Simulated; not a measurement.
# ZrTa₃N₄: a bulk modulus from differences

The cell was found from a proposed guess, not taken from experiment.

All numbers below come from an electronic-structure code, DFT PBE, scalar-relativistic, plane waves, PAW. Plane waves to 420 eV, a 12×12×4 mesh through Γ for the 8-atom cell and 0.10 eV Gaussian smearing; no spin polarisation.

```
Zr Ta N
1.0
     2.98737    0.00000    0.00000
    -1.49368    2.58714    0.00000
     0.00000    0.00000   11.63700
Zr Ta N
1 3 4
Direct
  0.00000 0.00000 0.00000
  0.00000 0.00000 0.50000
  0.00000 0.00000 0.74810
  0.00000 0.00000 0.25190
  0.33333 0.66667 0.62320
  0.33333 0.66667 0.37680
  0.33333 0.66667 0.86612
  0.33333 0.66667 0.13388
```

The cell was set to several volumes, with shape and atoms relaxed at each where symmetry leaves them free. Pressure is positive in compression, and energies count from the lowest row. No row has a gap on its mesh.

```tsv
row	V (Å³/atom)	P (GPa)	ΔE (meV/atom)
1	9.893	50.58	190.2
2	10.231	?	?
3	10.568	21.26	42.2
4	10.905	9.78	9.9
5	11.242	-0.01	0.0
6	11.580	-8.34	9.1
7	11.917	-15.44	34.4
8	12.367	-23.28	89.3
```

Question: Find B = −V·ΔP/ΔV from rows 4 and 6 and from rows 1 and 3, and from the two its slope B′ and its value B0 at zero pressure.

Answer: Rows 4 and 6 give −(10.905 + 11.580)/2 × (-8.34 − (9.78))/(11.580 − 10.905) = 301.8 GPa at a mean pressure of 0.72 GPa. Rows 1 and 3 give −(9.893 + 10.568)/2 × (21.26 − (50.58))/(10.568 − 9.893) = 444.4 GPa at a mean pressure of 35.92 GPa. So B′ = (444.4 − 301.8)/(35.92 − (0.72)) = 4.05 and B0 = 301.8 − 4.05 × (0.72) = 298.9 GPa. A third-order Birch–Murnaghan fit to all the energies gives B0 = 300.8 GPa and B′ = 4.3.

Question: Estimate the pressure and energy of row 2.

Answer: From row 5, V0 = 11.242 × (1 + (-0.01)/298.9) = 11.242 Å³/atom. Murnaghan's form P = (B0/B′)·[(V0/V)^B′ − 1] gives (298.9/4.05) × [(11.242/10.231)^4.05 − 1] = 34.30 GPa; the computed pressure is 34.75 GPa, so the estimate is off by -0.45 GPa. The work of compression from row 3, with the mean of the two pressures, gives ΔE = 42.2 + (34.30 + 21.26)/2 × (10.568 − 10.231)/160.2 × 1000 = 100.6 meV/atom (1 eV/Å³ = 160.2 GPa); the computed value is 100.8 meV/atom.

Spin–orbit coupling, which can matter for Ta, is left out. All volumes keep the k mesh of the relaxed cell. A later test with randomly moved atoms came back to the same energy, though modes that don't fit the test's cell weren't probed.

Wall time of the runs with 8 atoms in the input, where recorded: PBE cell relaxation (2 runs), 17 s to 2 min each; PBE fixed-volume relaxation (7 runs), 1.8 to 2.6 min each. They ran on one thread of Intel Xeon Platinum 8259CL (Skylake/Cascade Lake). Launch command: `dft run input.yaml --threads 1 --pin off --max-ram 2560MiB --backend cpu --events-out ev --progress --plain --runs-dir out`. The times give a sense of scale, and aren't a controlled comparison. The hosts were shared, and the program was a development build.
